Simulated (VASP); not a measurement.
The system is NiSe2.

```
CELL_PARAMETERS angstrom
0.00000 2.94802 2.94802
2.94802 0.00000 2.94802
2.94802 2.94802 0.00000
ATOMIC_POSITIONS crystal
Ni 0.00000 0.00000 0.00000
Se 0.25000 0.25000 0.25000
Se 0.75000 0.75000 0.75000
```

The cell comes from a database or a generator and needn't be the stable form of this composition.

Base run:

| Item | Value |
| --- | --- |
| Program | VASP 6.6.1 |
| Functional | r2SCAN |
| Potentials or basis | VASP PAW PBE potentials, release 64 (Ni, Se) |
| Cutoff | 520 eV |
| k mesh | 6 × 6 × 6 |
| Occupations | gaussian, width 0.05 eV |
| Spin | collinear spin, ferromagnetic start |
| Starting moments | [1.0, 0.0, 0.0] μB |
| Hubbard terms | Ni d U = 3 eV |

Its results: band gap on the k mesh none (metal or under the smearing width); pressure 6.8 GPa; net moment 1.00 μB per cell; site moments Ni +0.83; Se +0.07 μB.

Q: The run is repeated on the same cell with these changes: hubbard terms from Ni d U = 3 eV to none. What comes out?

A: Band gap on the k mesh none (metal or under the smearing width); pressure 6.9 GPa; net moment 0.76 μB per cell; site moments Ni +0.59; Se +0.06 μB.

Caveats: the PAW data sets were made with another functional, which shifts forces and pressure a little; a cell with one magnetic atom can't hold antiferromagnetic order, which such compounds often take.

Wall times with 3 atoms in the input: r2SCAN single point, 1.9 min; r2SCAN+U single point, 2.2 min. They ran on one MPI rank of Intel Xeon Platinum 8259CL (Skylake/Cascade Lake). Launch command: `mpirun -np 1 vasp_std > vasp.out`. Each time covers all that its run computed. The hosts were shared with other jobs, which can slow a run.
